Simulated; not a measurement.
input.yaml

```yaml
crystal:
  lattice:
    - [-1.567686725, 1.567686725, 1.567686725]
    - [1.567686725, -1.567686725, 1.567686725]
    - [1.567686725, 1.567686725, -1.567686725]
  atoms:
    - { symbol: W, position: [0.0, 0.0, 0.0] }
hamiltonian:
  xc: lda
  pseudopotentials:
    kind: paw
    paw:
      W: "pseudopotentials/W.paw"
basis:
  ecutwfc: 420
  fft_grid_basis: typed
kpoints:
  mp_grid: { grid: [14, 14, 14], shift: [0, 0, 0] }
magnetization:
  spin_polarized: false
scf:
  occupations: { method: methfessel_paxton, width: 0.2 }
  lower_state_search: "off"
output:
  stress: true
```

and its output:

```
Warning: the record states the generating functional pbe (its physics header spells it `PBE`), which answers neither for hamiltonian.xc's functional nor for the lda family's — results may be inconsistent (PPs are generated against a specific XC)
Engine: dft, aarch64-unknown-linux-gnu
Pseudopotentials: kind: paw
Pseudopotential: W, paw, valence charge 14, recommended cutoff 420 eV (normal) 
Functional definition: SPW92
  exchange = slater_x
  correlation = pw_c
Crystal: 1 atoms, lattice volume = 15.411 Å³
Basis set: ecut = 420 eV, 321 PW (Γ)
Bands: 11, of which v1, the nominal top of the filled ones, is band 7 counted from 1 (6 counted from 0)
Symmetry: 48 space group operations
Space group: Im-3m (ITA 229), of the structure as read, at distance tolerance 2.5e-5 Å
k-points: 104 of 2744
Non-local potential: W, projectors of the file, l = 0: 3, l = 1: 2, l = 2: 2, l = 3: 1
PAW form: soft (Blöchl's): semilocal exchange-correlation on the pseudo side does not see the compensation charge
PAW frozen core: W, regenerated for the run's functional, and the local potential with it (the file was generated under x = pbe(κ = 0.804, μ = 0.2195149727645171), c = pbe(β = 0.06672455060314922))
PAW one-centre angular grid: W, 590 points (default); XC on 64 Gauss nodes
Initial density: superposition of atomic densities (neutral atoms: chi_scale 0, normalization atom), corrected by the library's trained network
Initial wavefunctions: pseudopotential atomic-orbital guess
Functional: x = slater, c = lda
SCF iter   1: F=—  HF=-10129.838653 eV  |F-HF|=—  |Δ(HF+E_count)|=         —  Δρ=4.96e-3  dr2=2.51e-3  ethr=1.77e-3  ⟨swp⟩=5.0  Hψ=6051  notcnv=0
SCF iter   2: F=—  HF=-10129.837521 eV  |F-HF|=—  |Δ(HF+E_count)|=   1.13e-3  S|Δr|=    0.00e0  Δρ=2.11e-3  dr2=2.35e-4  ethr=1.79e-5  ⟨swp⟩=1.5  Hψ=2121  notcnv=0
SCF iter   3: F=—  HF=-10129.837535 eV  |F-HF|=—  |Δ(HF+E_count)|=   1.39e-5  S|Δr|=    0.00e0  Δρ=5.68e-4  dr2=1.18e-5  ethr=1.68e-6  ⟨swp⟩=1.8  Hψ=1352  notcnv=0
SCF iter   4: F=—  HF=-10129.837537 eV  |F-HF|=—  |Δ(HF+E_count)|=   2.60e-6  S|Δr|=    0.00e0  Δρ=3.23e-5  dr2=1.24e-7  ethr=8.44e-8  ⟨swp⟩=1.2  Hψ=1248  notcnv=0
SCF iter   5: F=-10129.837537 eV  HF=-10129.837537 eV  |F-HF|=1.68e-9  |Δ(HF+E_count)|=   5.97e-8  S|Δr|=    0.00e0  Δρ=4.13e-6  dr2=2.01e-9  ethr=7.14e-10  ⟨swp⟩=4.4  Hψ=3623  notcnv=0
SCF 1 converged in 5 iterations: F = -10129.837537 eV  dr2 = 2.01e-9
SCF converged after 5 iterations
Stability not checked: this state was not tested for a lower state beside it, because cold or Methfessel-Paxton smearing, or corrected tetrahedra, fill the levels in a way that the test cannot read (fill_not_monotonic; see scf.lower_state_search)
Free energy (F): -10129.837537 eV
Harris-Foulkes:  -10129.837537 eV  (|F-HF|=1.68e-9)
Internal energy: -10129.834023 eV  (E = F + TS)
E sigma→0 (E₀):  -10129.836659 eV
Entropy (-TS):   -0.003514 eV (-3.514 meV/atom)
Fermi energy:    23.126347 eV
--- Per-component energies (eV) ---
  E_band       = -76.274232
  E_kinetic    = 452.040829
  E_local      = -585.704521  (includes V_loc(G=0)·N_el)
  E_nonlocal   = 6.370327
  E_hartree    = 210.500647
  E_xc         = -265.653096
  E_vxc        = -239.719590  (∫ρ·V_xc dr)
  E_paw        = -8309.729310  (= ΣΔE_a)
  E_vpaw       = -130.263774  (= ΣTr[D̂ρ^β])
  E_aug_tail   = -0.000070  (compensation charges beyond the density's cutoff)
  E_ewald      = -1637.941983
  E_core_change = 0.283153  (= ΣΔE_core)
  E_smearing   = -0.003514  (= −TS)
  E_closure    = -0.000000  (closes the sum)
  Σ components = -10129.837537   (vs F -10129.837537, Δ=0.00e0)
--- Stress (GPa, compression-positive) ---
        0.012413       0.000000       0.000000
        0.000000       0.012413       0.000000
        0.000000       0.000000       0.012413
  P = ⅓ Tr σ = 0.0124 GPa (0.124 kbar)
```

Launched by

```sh
dft run input.yaml --threads 2 --pin off --max-ram 5120MiB --backend cpu --events-out ev --progress --plain --runs-dir out
```

On 2 threads of Arm Neoverse V2 (shared host) this took about 0.52 s of wall time and 0.84 s of CPU time, with 0.26 GiB at the peak.
